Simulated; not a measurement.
# InCl: frozen-core PAW against all-electron methods

```
In Cl
1.0
     0.00000    3.57207    3.57207
     3.57207    0.00000    3.57207
     3.57207    3.57207    0.00000
In Cl
1 1
Direct
  0.00000 0.00000 0.00000
  0.25000 0.25000 0.25000
```

Atom numbers follow the list: In1, Cl2.

The structure comes from a relaxation in the same program, started in the zincblende type, and has space group F-43m. Whether it is a known phase or the ground state wasn't checked.

Spin–orbit coupling is left out, though it moves levels of the heavy atoms by tenths of an eV or more.

All numbers are computed: DFT, PBE, PAW with the program's default frozen-core files, scalar-relativistic; DFT, PBE, all-electron LAPW, scalar-relativistic.

For PAW: a Γ-centred 10×10×10 k mesh, Fermi–Dirac smearing of 0.05 eV, cutoff 420 eV, no spin polarisation. LAPW targets a basis error of 0.25 meV/atom. The runs share mesh, smearing and spin set-up. Plane-wave (PAW) pressures include the program's estimate of the Pulay term.

Stress and pressure are positive in compression.

Levels count from the top of the valence band.

PAW results:

```csv
quantity,PAW
pressure (GPa),0.01
band gap (eV),2.494
highest filled level at Γ (eV),-2.021
lowest empty level at Γ (eV),4.301
highest filled level at W (eV),0.000
lowest empty level at W (eV),3.482
```

(1) What does full-potential LAPW give for the same quantities?

Answers

(1) 
```csv
quantity,LAPW
pressure (GPa),0.01
band gap (eV),2.495
highest filled level at Γ (eV),-2.022
lowest empty level at Γ (eV),4.302
highest filled level at W (eV),0.000
lowest empty level at W (eV),3.482
```

Cost: of two timed runs behind this (inputs of 2 atoms), the shorter took 16 s of wall time and the longer 23 s, on one thread (processor not recorded). Launch command: `dft run input.yaml --threads 1 --pin off --max-ram 2048MiB --backend cpu --events-out ev --progress --plain --runs-dir out`. The program was a development build.
